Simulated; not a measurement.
# InAs: the cell at several levels of theory, part 2 of 3

The system is InAs as a honeycomb monolayer, a generated structure that needn't be the ground state.

Plane waves.

### 3 r2SCAN: cell and atoms

Start: the result of step 2.

File input.yaml:

```yaml
crystal:
  lattice:
    - [4.3591146256, 0.0, 0.0]
    - [-2.1795573128, 3.7751040038, 0.0]
    - [0.0, 0.0, 24.6]
  atoms:
    - { symbol: In, position: [0.3333333333, 0.6666666667, 0.3198553833] }
    - { symbol: As, position: [0.6666666667, 0.3333333333, 0.3468112833] }
  periodic: [true, true, false]
kpoints:
  mp_grid: { grid: [6, 6, 1] }
hamiltonian:
  xc: r2scan
scf:
  occupations: { method: fermi_dirac, width: 0.02 }
relax:
  f_tol: 0.005
  cell: {}
```

The log of the run:

```text
Engine: dft, x86_64-unknown-linux-gnu
Pseudopotentials: kind: paw
Pseudopotential: In, paw, valence charge 13, recommended cutoff 500 eV (meta_gga), In.paw
Pseudopotential: As, paw, valence charge 15, recommended cutoff 500 eV (meta_gga), As.paw
Functional definition: r2SCAN
  parameter k0 = 0.174
  parameter k1 = 0.065
  parameter a1 = 4.9479
  exchange = r2scan_x(k0 = k0, k1 = k1, a1 = a1)
  correlation = r2scan_c
Crystal: 2 atoms, lattice volume = 404.820 Å³
Basis set: ecut = 500 eV, 10151 PW (Γ), exchange–correlation on 128×128×720 points (64 copies of the dense FFT grid, shifted against one another)
Bands: 18, of which v1, the nominal top of the filled ones, is band 14 counted from 1 (13 counted from 0)
Symmetry: 6 space group operations
Space group: P3m1 (ITA 156), of the structure as read, at distance tolerance 7.4e-5 Å
k-points: 7 of 36 (time reversal used)
Non-local potential: In, projectors of the file, l = 0: 2, l = 1: 2, l = 2: 2, l = 3: 2
Non-local potential: As, projectors of the file, l = 0: 2, l = 1: 2, l = 2: 3, l = 3: 1
PAW form: soft (Blöchl's): semilocal exchange-correlation on the pseudo side does not see the compensation charge
PAW frozen core: In, regenerated for the run's functional (the file was generated under x = pbe(κ = 0.804, μ = 0.2195149727645171), c = pbe(β = 0.06672455060314922))
PAW frozen core: As, regenerated for the run's functional (the file was generated under x = pbe(κ = 0.804, μ = 0.2195149727645171), c = pbe(β = 0.06672455060314922))
PAW one-centre angular grid: In, 590 points (default); XC on 289 of its mesh's 2783 points in the sphere
PAW one-centre angular grid: As, 590 points (default); XC on 160 Gauss nodes
Initial density: superposition of atomic densities (neutral atoms: chi_scale 0, normalization atom), corrected by the library's trained network
Initial wavefunctions: pseudopotential atomic-orbital guess
Functional: x = r2scan, c = r2scan; τ floored in thin density (d = 2e-4 eV/Å³)
SCF iter   1: F=—  HF=-10476.164904 eV  |F-HF|=—  |Δ(HF+E_count)|=         —  Δρ=2.32e-3  dr2=2.04e-2  dr2_τ=5.91e-3  ethr=1.77e-3  ⟨swp⟩=10.7  Hψ=875  notcnv=0
preconditioner: auto → Resta (q_TF=auto, 1.748 Å⁻¹)  ε∞=1.3  [insulator: Δε(μ)=1.129 eV  Ē_g=14.380 eV  σ=0.020 eV  W_gap=1.00  n_scr=42 (ndim 8)  ℏωp=7.8 eV  f_vac=0.799  D(μ)=0.00/eV (n_scr^D=0)  ε∞_Penn≈1.3  vacuum switching on, ρ_ref=1.5e-2 e/Å³]
SCF iter   2: F=—  HF=-10476.174571 eV  |F-HF|=—  |Δ(HF+E_count)|=   9.67e-3  Δρ=9.19e-4  dr2=8.02e-3  dr2_τ=1.56e-4  ethr=7.29e-5  ⟨swp⟩=4.9  Hψ=391  notcnv=0
SCF iter   3: F=—  HF=-10476.176342 eV  |F-HF|=—  |Δ(HF+E_count)|=   1.77e-3  Δρ=5.79e-4  dr2=5.40e-3  dr2_τ=4.09e-5  ethr=2.86e-5  ⟨swp⟩=4.3  Hψ=270  notcnv=0
SCF iter   4: F=—  HF=-10476.176285 eV  |F-HF|=—  |Δ(HF+E_count)|=   5.69e-5  Δρ=1.69e-4  dr2=1.35e-4  dr2_τ=1.95e-6  ethr=1.93e-5  ⟨swp⟩=3.6  Hψ=212  notcnv=0
SCF iter   5: F=—  HF=-10476.176620 eV  |F-HF|=—  |Δ(HF+E_count)|=   3.35e-4  Δρ=4.66e-5  dr2=1.09e-5  dr2_τ=5.17e-7  ethr=4.82e-7  ⟨swp⟩=4.4  Hψ=307  notcnv=0
SCF iter   6: F=—  HF=-10476.176743 eV  |F-HF|=—  |Δ(HF+E_count)|=   1.24e-4  Δρ=1.18e-5  dr2=6.41e-7  dr2_τ=8.84e-8  ethr=3.88e-8  ⟨swp⟩=3.1  Hψ=277  notcnv=0
SCF iter   7: F=-10476.176745 eV  HF=-10476.176745 eV  |F-HF|=1.15e-7  |Δ(HF+E_count)|=   1.14e-6  Δρ=3.36e-6  dr2=4.93e-8  dr2_τ=2.07e-9  ethr=3.57e-10  ⟨swp⟩=7.1  Hψ=540  notcnv=0
SCF 1 converged in 7 iterations: F = -10476.176745 eV  dr2 = 4.93e-8
relax step   1: F+E_penalty+E_count = -10476.17674475 eV  Δ(F+E_penalty+E_count) = +0.000e0 eV  max|allowed force component| = 2.050e-1 eV/Å  Δτ_max = 0.0000 Å  P = -0.839 N/m  Ω = 404.820 Å³  fix = [c, alpha, beta]  reactions: c -0.000 N/m  (7 SCF iters, dr2 threshold 1.00e-7 eV, accepted)
Crystal: 2 atoms, lattice volume = 399.496 Å³
Basis set: ecut = 500 eV, 10127 PW (Γ), exchange–correlation on 128×128×720 points (64 copies of the dense FFT grid, shifted against one another)
Initial density: handed on by an earlier stage of this run
Initial wavefunctions: those handed on with the density
iter 1 solved again at ethr=4.01e-5 eV; its pass at ethr=3.10e-3 eV (dr2=1.12e-2 eV) is discarded
SCF iter   1: F=—  HF=-10476.125442 eV  |F-HF|=—  |Δ(HF+E_count)|=         —  Δρ=1.38e-3  dr2=1.08e-2  dr2_τ=5.80e-2  ethr=4.01e-5  ⟨swp⟩=2.9  Hψ=934  notcnv=0
preconditioner: auto → Resta (q_TF=auto, 1.752 Å⁻¹)  ε∞=1.3  [insulator: Δε(μ)=1.027 eV  Ē_g=14.480 eV  σ=0.020 eV  W_gap=1.00  n_scr=42 (ndim 8)  ℏωp=7.9 eV  f_vac=0.801  D(μ)=0.00/eV (n_scr^D=0)  ε∞_Penn≈1.3  vacuum switching on, ρ_ref=1.5e-2 e/Å³]
SCF iter   2: F=—  HF=-10476.193175 eV  |F-HF|=—  |Δ(HF+E_count)|=   6.77e-2  Δρ=8.38e-4  dr2=1.86e-2  dr2_τ=1.94e-4  ethr=3.84e-5  ⟨swp⟩=4.4  Hψ=301  notcnv=0
SCF iter   3: F=—  HF=-10476.189994 eV  |F-HF|=—  |Δ(HF+E_count)|=   3.18e-3  Δρ=4.93e-4  dr2=1.16e-3  dr2_τ=1.00e-5  ethr=3.84e-5  ⟨swp⟩=3.9  Hψ=249  notcnv=0
SCF iter   4: F=—  HF=-10476.190024 eV  |F-HF|=—  |Δ(HF+E_count)|=   3.01e-5  Δρ=1.55e-4  dr2=1.22e-4  dr2_τ=6.09e-6  ethr=4.16e-6  ⟨swp⟩=3.1  Hψ=241  notcnv=0
SCF iter   5: F=—  HF=-10476.190164 eV  |F-HF|=—  |Δ(HF+E_count)|=   1.40e-4  Δρ=3.64e-5  dr2=1.46e-5  dr2_τ=3.08e-7  ethr=4.34e-7  ⟨swp⟩=2.6  Hψ=199  notcnv=0
SCF iter   6: F=—  HF=-10476.190162 eV  |F-HF|=—  |Δ(HF+E_count)|=   1.35e-6  Δρ=1.54e-5  dr2=2.58e-6  dr2_τ=4.96e-8  ethr=5.21e-8  ⟨swp⟩=3.1  Hψ=255  notcnv=0
SCF iter   7: F=-10476.190162 eV  HF=-10476.190162 eV  |F-HF|=3.03e-8  |Δ(HF+E_count)|=   2.21e-7  Δρ=2.72e-6  dr2=2.20e-8  dr2_τ=1.05e-9  ethr=7.14e-10  ⟨swp⟩=5.4  Hψ=616  notcnv=0
SCF 2 converged in 7 iterations: F = -10476.190162 eV  dr2 = 2.20e-8
relax step   2: F+E_penalty+E_count = -10476.19016204 eV  Δ(F+E_penalty+E_count) = -1.342e-2 eV  max|allowed force component| = 5.410e-2 eV/Å  Δτ_max = 0.0475 Å  P = -0.132 N/m  Ω = 399.496 Å³  energy of the carried Pulay correction = +6.990e-5 eV  fix = [c, alpha, beta]  reactions: c -0.000 N/m  (7 SCF iters, dr2 threshold 2.00e-7 eV, accepted)
Crystal: 2 atoms, lattice volume = 397.632 Å³
Basis set: ecut = 500 eV, 10103 PW (Γ), exchange–correlation on 128×128×720 points (64 copies of the dense FFT grid, shifted against one another)
iter 1 solved again at ethr=2.35e-6 eV; its pass at ethr=3.10e-3 eV (dr2=6.57e-4 eV) is discarded
SCF iter   1: F=—  HF=-10476.186089 eV  |F-HF|=—  |Δ(HF+E_count)|=         —  Δρ=3.53e-4  dr2=6.05e-4  dr2_τ=4.31e-3  ethr=2.35e-6  ⟨swp⟩=3.3  Hψ=912  notcnv=0
preconditioner: auto → Resta (q_TF=auto, 1.753 Å⁻¹)  ε∞=1.3  [insulator: Δε(μ)=1.162 eV  Ē_g=14.529 eV  σ=0.020 eV  W_gap=1.00  n_scr=30 (ndim 8)  ℏωp=7.9 eV  f_vac=0.800  D(μ)=0.00/eV (n_scr^D=0)  ε∞_Penn≈1.3  vacuum switching on, ρ_ref=1.5e-2 e/Å³]
SCF iter   2: F=—  HF=-10476.191607 eV  |F-HF|=—  |Δ(HF+E_count)|=   5.52e-3  Δρ=2.34e-4  dr2=1.42e-3  dr2_τ=1.02e-5  ethr=2.16e-6  ⟨swp⟩=3.6  Hψ=269  notcnv=0  recentre
SCF iter   3: F=—  HF=-10476.191396 eV  |F-HF|=—  |Δ(HF+E_count)|=   2.10e-4  Δρ=1.81e-4  dr2=1.52e-4  dr2_τ=1.05e-6  ethr=2.16e-6  ⟨swp⟩=2.4  Hψ=213  notcnv=0
SCF iter   4: F=—  HF=-10476.191530 eV  |F-HF|=—  |Δ(HF+E_count)|=   1.33e-4  Δρ=1.05e-4  dr2=1.22e-4  dr2_τ=6.40e-7  ethr=5.44e-7  ⟨swp⟩=2.9  Hψ=243  notcnv=0
SCF iter   5: F=—  HF=-10476.191518 eV  |F-HF|=—  |Δ(HF+E_count)|=   1.20e-5  Δρ=6.36e-5  dr2=6.50e-5  dr2_τ=5.98e-8  ethr=4.37e-7  ⟨swp⟩=1.7  Hψ=137  notcnv=0
SCF iter   6: F=—  HF=-10476.191510 eV  |F-HF|=—  |Δ(HF+E_count)|=   7.47e-6  Δρ=3.10e-5  dr2=1.55e-5  dr2_τ=3.64e-8  ethr=2.32e-7  ⟨swp⟩=2.0  Hψ=160  notcnv=0
SCF iter   7: F=—  HF=-10476.191509 eV  |F-HF|=—  |Δ(HF+E_count)|=   1.44e-6  Δρ=9.26e-6  dr2=1.09e-6  dr2_τ=3.27e-9  ethr=5.55e-8  ⟨swp⟩=2.1  Hψ=184  notcnv=0
SCF iter   8: F=-10476.191509 eV  HF=-10476.191509 eV  |F-HF|=2.08e-8  |Δ(HF+E_count)|=   7.37e-8  Δρ=1.44e-6  dr2=3.34e-8  dr2_τ=6.46e-11  ethr=6.53e-10  ⟨swp⟩=5.4  Hψ=607  notcnv=0
SCF 3 converged in 8 iterations: F = -10476.191509 eV  dr2 = 3.34e-8
relax step   3: F+E_penalty+E_count = -10476.19150871 eV  Δ(F+E_penalty+E_count) = -1.347e-3 eV  max|allowed force component| = 1.493e-2 eV/Å  Δτ_max = 0.0130 Å  P = -0.045 N/m  Ω = 397.632 Å³  energy of the carried Pulay correction = +9.459e-5 eV  fix = [c, alpha, beta]  reactions: c -0.000 N/m  (8 SCF iters, dr2 threshold 1.83e-7 eV, accepted)
Crystal: 2 atoms, lattice volume = 396.773 Å³
Basis set: ecut = 500 eV, 10079 PW (Γ), exchange–correlation on 128×128×720 points (64 copies of the dense FFT grid, shifted against one another)
iter 1 solved again at ethr=4.08e-7 eV; its pass at ethr=3.10e-3 eV (dr2=1.14e-4 eV) is discarded
SCF iter   1: F=—  HF=-10476.190609 eV  |F-HF|=—  |Δ(HF+E_count)|=         —  Δρ=1.44e-4  dr2=1.04e-4  dr2_τ=7.06e-4  ethr=4.08e-7  ⟨swp⟩=3.9  Hψ=936  notcnv=0
preconditioner: auto → Resta (q_TF=auto, 1.754 Å⁻¹)  ε∞=1.3  [insulator: Δε(μ)=1.206 eV  Ē_g=14.503 eV  σ=0.020 eV  W_gap=1.00  n_scr=30 (ndim 8)  ℏωp=7.9 eV  f_vac=0.800  D(μ)=0.00/eV (n_scr^D=0)  ε∞_Penn≈1.3  vacuum switching on, ρ_ref=1.5e-2 e/Å³]
SCF iter   2: F=—  HF=-10476.191551 eV  |F-HF|=—  |Δ(HF+E_count)|=   9.42e-4  Δρ=9.77e-5  dr2=2.51e-4  dr2_τ=1.70e-6  ethr=3.70e-7  ⟨swp⟩=2.6  Hψ=233  notcnv=0  recentre
SCF iter   3: F=—  HF=-10476.191527 eV  |F-HF|=—  |Δ(HF+E_count)|=   2.43e-5  Δρ=7.19e-5  dr2=2.68e-5  dr2_τ=1.66e-7  ethr=3.70e-7  ⟨swp⟩=2.3  Hψ=193  notcnv=0
SCF iter   4: F=—  HF=-10476.191487 eV  |F-HF|=—  |Δ(HF+E_count)|=   3.99e-5  Δρ=5.00e-5  dr2=2.73e-5  dr2_τ=2.03e-7  ethr=9.57e-8  ⟨swp⟩=2.9  Hψ=210  notcnv=0
SCF iter   5: F=—  HF=-10476.191483 eV  |F-HF|=—  |Δ(HF+E_count)|=   4.36e-6  Δρ=3.01e-5  dr2=1.48e-5  dr2_τ=1.15e-8  ethr=9.57e-8  ⟨swp⟩=1.6  Hψ=149  notcnv=0
SCF iter   6: F=—  HF=-10476.191486 eV  |F-HF|=—  |Δ(HF+E_count)|=   3.22e-6  Δρ=1.48e-5  dr2=3.43e-6  dr2_τ=7.80e-9  ethr=5.29e-8  ⟨swp⟩=2.0  Hψ=155  notcnv=0
SCF iter   7: F=—  HF=-10476.191645 eV  |F-HF|=—  |Δ(HF+E_count)|=   1.58e-4  Δρ=4.31e-6  dr2=3.35e-7  dr2_τ=4.92e-10  ethr=1.23e-8  ⟨swp⟩=2.1  Hψ=196  notcnv=0
SCF iter   8: F=-10476.191644 eV  HF=-10476.191644 eV  |F-HF|=2.66e-10  |Δ(HF+E_count)|=   3.21e-8  Δρ=4.61e-7  dr2=9.76e-10  dr2_τ=7.70e-11  ethr=4.97e-11  ⟨swp⟩=5.9  Hψ=648  notcnv=0
SCF 4 converged in 8 iterations: F = -10476.191644 eV  dr2 = 9.76e-10
relax step   4: F+E_penalty+E_count = -10476.19164447 eV  Δ(F+E_penalty+E_count) = -1.358e-4 eV  max|allowed force component| = 8.923e-4 eV/Å  Δτ_max = 0.0052 Å  P = -0.001 N/m  Ω = 396.773 Å³  energy of the carried Pulay correction = +1.060e-4 eV  fix = [c, alpha, beta]  reactions: c -0.000 N/m  (8 SCF iters, dr2 threshold 1.39e-8 eV, accepted)
Initial wavefunctions: pseudopotential atomic-orbital guess (no wavefunctions were taken with the density)
iter 1 solved again at ethr=1.29e-7 eV; its pass at ethr=3.10e-3 eV (dr2=3.62e-5 eV) is discarded
SCF iter   1: F=—  HF=-10476.191400 eV  |F-HF|=—  |Δ(HF+E_count)|=         —  Δρ=5.29e-6  dr2=1.49e-8  dr2_τ=8.46e-8  ethr=1.29e-7  ⟨swp⟩=5.7  Hψ=1424  notcnv=0
eigensolver tolerance schedule: the retry pair's looser diagonalisation over-reported the residual by 2433.22 of it (diagonalisation noise at 0.11 of the residual, at the tolerance the schedule requests for it); recorded, not acted on — ethr = c·dr2/N_el stays at c = 1.0e-1
preconditioner: auto → Resta (q_TF=auto, 1.754 Å⁻¹)  ε∞=1.3  [insulator: Δε(μ)=1.207 eV  Ē_g=14.492 eV  σ=0.020 eV  W_gap=1.00  n_scr=30 (ndim 8)  ℏωp=7.9 eV  f_vac=0.800  D(μ)=0.00/eV (n_scr^D=0)  ε∞_Penn≈1.3  vacuum switching on, ρ_ref=1.5e-2 e/Å³]
SCF iter   2: F=—  HF=-10476.191547 eV  |F-HF|=—  |Δ(HF+E_count)|=   1.47e-4  Δρ=2.71e-6  dr2=4.30e-9  dr2_τ=1.65e-9  ethr=5.30e-11  ⟨swp⟩=4.1  Hψ=328  notcnv=0
SCF iter   3: F=—  HF=-10476.191547 eV  |F-HF|=—  |Δ(HF+E_count)|=   2.08e-8  Δρ=5.98e-7  dr2=2.96e-10  dr2_τ=1.05e-10  ethr=1.53e-11  ⟨swp⟩=3.1  Hψ=229  notcnv=0
SCF iter   4: F=—  HF=-10476.191547 eV  |F-HF|=—  |Δ(HF+E_count)|=   1.21e-9  Δρ=8.64e-8  dr2=1.26e-10  dr2_τ=3.55e-12  ethr=1.06e-12  ⟨swp⟩=2.7  Hψ=243  notcnv=0
SCF iter   5: F=-10476.191547 eV  HF=-10476.191547 eV  |F-HF|=5.46e-12  |Δ(HF+E_count)|=  5.46e-12  Δρ=4.28e-8  dr2=1.11e-11  dr2_τ=4.00e-13  ethr=1.00e-12  ⟨swp⟩=10.1  Hψ=906  notcnv=0
SCF 5 converged in 5 iterations: F = -10476.191547 eV  dr2 = 1.11e-11
relax step   5: F+E_penalty+E_count = -10476.19154673 eV  Δ(F+E_penalty+E_count) = +9.774e-5 eV  max|allowed force component| = 8.841e-4 eV/Å  Δτ_max = 0.0000 Å  P = -0.002 N/m  Ω = 396.773 Å³  fix = [c, alpha, beta]  reactions: c -0.000 N/m  stress off target by 1.94e-3 N/m on what of the cell is left free  SCF on the basis re-selected at this cell (its energy is not comparable with the rows above)  (5 SCF iters)
basis re-selected at this cell: Δ(F+E_penalty+E_count) = +9.774e-5 eV, ΔP = -0.001 N/m vs the last step (what re-selecting the basis moved, of the pressure what is left beyond the Pulay correction that the steps carried, after the strain that the cell walked since its last selection, with what the two solves' SCF thresholds leave and, on support functions, any second-order correction that the steps lacked; it is no measure of the basis error at this ecutwfc). This SCF's stress stands 1.94e-3 N/m from its target on what of the cell is left free (relax.cell.stress_2d_tol is 5.00e-2 N/m) and its largest allowed force component is 8.84e-4 eV/Å (relax.f_tol is 5.00e-3 eV/Å): within both
SCF converged after 5 iterations
Free energy (F): -10476.191547 eV
Harris-Foulkes:  -10476.191547 eV  (|F-HF|=5.46e-12)
Internal energy: -10476.191547 eV  (E = F + TS)
E sigma→0 (E₀):  -10476.191547 eV
Fermi energy:    -4.635534 eV
--- Per-component energies (eV) ---
  E_band       = -674.692913
  E_kinetic    = 344.360524
  E_local      = -27190.863336  (includes V_loc(G=0)·N_el)
  E_nonlocal   = -302.609438
  E_hartree    = 13372.000094
  E_xc         = -273.926747
  E_vxc        = -189.842741  (∫ρ·V_xc dr)
  E_paw        = -6031.635216  (= ΣΔE_a)
  E_vpaw       = -91.958577  (= ΣTr[D̂ρ^β])
  E_aug_tail   = 0.000002  (compensation charges beyond the density's cutoff)
  E_vtau       = 12.220431  (kinetic-family band-sum trace: ∫τ·v_τ [+ j·A + Jᵃ·Aᵃ] dr)
  E_ewald      = 9606.974433
  E_core_change = -0.491862  (= ΣΔE_core)
  E_smearing   = -0.000000  (= −TS)
  E_closure    = -0.000000  (closes the sum)
  Σ components = -10476.191547   (vs F -10476.191547, Δ=0.00e0)
--- Forces (eV/Å), atoms counted from 1 ---
  atom   1  In     0.00000000     0.00000000     0.00088352
  atom   2  As     0.00000000    -0.00000000    -0.00088477
  max |Σ_I F_I| component: 1.24e-6 eV/Å
--- 2D stress c σ (N/m, compression-positive) ---
       -0.001945       0.000000      -0.000000
        0.000000      -0.001945      -0.000000
       -0.000000      -0.000000      -0.000000
  P = ½ c Tr σ = -0.0019 N/m
--- Band table (eV; the first three rows and the last of 7) ---
  k-point 0: bands = ["-40.2959", "-40.2959", "-40.2536", "-40.2536", "-40.2467", "-19.8819", "-19.7505", "-19.7505", "-19.6562", "-19.6562", "-16.0944", "-7.4442", "-5.2730", "-5.2730", "-4.0415", "-1.5032 (-1.5034°)", "-0.1013", "0.1618"]
  k-point 1: bands = ["-40.2960", "-40.2958", "-40.2536", "-40.2536", "-40.2467", "-19.8782", "-19.7578", "-19.7415", "-19.6605", "-19.6491", "-15.8709", "-7.8557", "-6.4642", "-5.6919", "-2.7797", "-1.3268 (-1.3269°)", "-0.0997", "0.2279"]
  k-point 2: bands = ["-40.2962", "-40.2957", "-40.2537", "-40.2536", "-40.2465", "-19.8839", "-19.7598", "-19.7292", "-19.6686", "-19.6288", "-15.3106", "-9.5635", "-6.3403", "-6.1196", "-2.7687", "-1.7967", "0.4277", "1.1633"]
  k-point 6: bands = ["-40.2962", "-40.2959", "-40.2537", "-40.2536", "-40.2464", "-19.8762", "-19.7606", "-19.7302", "-19.6685", "-19.6241", "-14.7283", "-10.4203", "-8.0050", "-5.2485", "-3.0973", "0.3461", "0.9628", "1.6766"]
  ° read free of the cell's end (the report's vacuum.weakly_bound_levels)
--- Relaxed structure (4 steps of the walk, 4 accepted, 1 SCFs on fresh bases) ---
  F+E_penalty+E_count = -10476.19154673 eV   max|allowed force component| = 8.841e-4 eV/Å   (the final SCF, on the basis selected at the relaxed cell)
  cell:  # Å, volume = 396.7726 Å³
    - [4.315568110577176, -1.6115447878231746e-18, -1.3828379881367185e-80]
    - [-2.157784055288588, 3.7373916155218456, -3.932869473819654e-81]
    - [-7.803835739552585e-80, -7.068352589199232e-80, 24.6]
  atoms:
    - { symbol: In, position: [0.3333333333333333, 0.6666666666666666, 0.32104433317474] }
    - { symbol: As, position: [0.6666666666666666, 0.33333333333333326, 0.34562233342526] }
```

Run time: 29 s. Hardware: 1 × NVIDIA H100 80GB HBM3 with 2 threads of AMD EPYC 7R13 (Zen 3), shared host; peak host memory 1.4 GiB.

The steps:

```csv
step,energy change (meV/atom),largest force (eV/Å),area (Å²/atom)
1,0.0,0.2050,8.228
2,-6.7,0.0541,8.120
3,-7.4,0.0149,8.082
4,-7.4,0.0009,8.064
5,-7.4,0.0009,8.064
```

The table lists every geometry solved, with passes on a fresh basis, whose energies don't compare exactly with the rows above.

```
                       before  after    change
                a (Å)   4.359  4.316   -1.00 %
       area (Å²/atom)   8.228  8.064   -1.99 %
shortest distance (Å)   2.603  2.564   -1.49 %
        thickness (Å)   0.663  0.605  -0.058 Å
```

(Continued in part 3 of 3.)
